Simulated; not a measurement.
Level of theory: DFT PBE, scalar-relativistic, plane waves, PAW. Cutoff 420 eV, Γ-centred meshes of about 0.25 Å⁻¹ or finer for metals and 0.3 Å⁻¹ for insulators (2π included), Gaussian smearing. No spin polarisation.

All energies are static (0 K, no zero-point motion).

Compare these two cells of Hf2Ge3, each relaxed at this level.

A.

```
Hf Ge
1.0
     3.71045    0.00000    0.00000
     0.00000    3.83633    0.00000
     0.00000    0.00000    6.64458
Hf Ge
2 3
Direct
  0.00000 0.50000 0.50000
  0.50000 0.50000 0.00000
  0.50000 0.00000 0.31398
  0.50000 0.00000 0.68602
  0.00000 0.00000 0.00000
```

B.

```
Hf Ge
1.0
     3.80062    0.00000    0.00000
     0.00000    3.81835    0.00000
     0.00000    0.00000   12.60500
Hf Ge
4 6
Direct
  0.50000 0.50000 0.32815
  0.00000 0.50000 0.08793
  0.00000 0.00000 0.67185
  0.50000 0.00000 0.91207
  0.50000 0.00000 0.12834
  0.00000 0.00000 0.27392
  0.50000 0.00000 0.50068
  0.00000 0.50000 0.49932
  0.00000 0.50000 0.87166
  0.50000 0.50000 0.72608
```

Question: Which is lower in energy, and by how much?

Answer: B is lower, by 196 meV/atom. A has space group Pmmm (No. 47), 18.9 Å³/atom and no gap on its mesh; B has space group Pmmn (No. 59), 18.3 Å³/atom and no gap. Counting Ge atoms around Hf (those within 1.25 times the shortest such distance or 1.15 times the sum of covalent radii, 1.27 where that leaves under three; a plus sign parts nearer from farther groups; a slash parts the counts of unlike sites), A has Hf 8 and B has Hf 5+2/8+2. A holds Ge–Ge pairs (shortest 2.47 Å); in B the shortest Ge–Ge distance is 2.64 Å, near bonding range too. The denser one is the lower, and pressure would at first widen the difference. In A, Hf on its first site has 8 Ge at 2.94 Å; Hf on its second site is surrounded by 4 Ge at 2.67 Å and 4 Ge at 2.83 Å; Ge on a site of symmetry mm2 is surrounded by 1 Ge at 2.47 Å, 2 Ge at 2.79 Å and 6 Hf at 2.83–2.94 Å; 1 more site not described. In B, Hf on its first site has 8 Ge at 2.78–2.89 Å and 2 Ge at 3.16 Å; Hf on its second site has 5 Ge at 2.73–2.74 Å and 2 Ge at 3.02 Å; Ge on its first site is surrounded by 2 Ge at 2.64 Å, 5 Hf at 2.73–2.74 Å and 2 Hf at 3.16 Å; 2 more sites not described. Both come from trial cells of a structure search.

Spin–orbit coupling, which can matter for Hf, is left out. With atoms moved at random, B came back. A had no clear such test and can be a saddle point.

Wall times, where recorded: PBE cell relaxation (2 runs, 5 to 10 atoms), 85 s to 5.8 min each on one thread; PBE phonon run, 12 min on 3 threads. They ran on Intel Xeon 6975P-C (Granite Rapids). Launch command of the longest: `dft run input.yaml --threads 3 --pin off --max-ram 7680MiB --backend cpu --events-out ev --progress --plain --runs-dir out`. Each time covers all that its run computed. The hosts were shared, so the times are rough. The program was a development build.
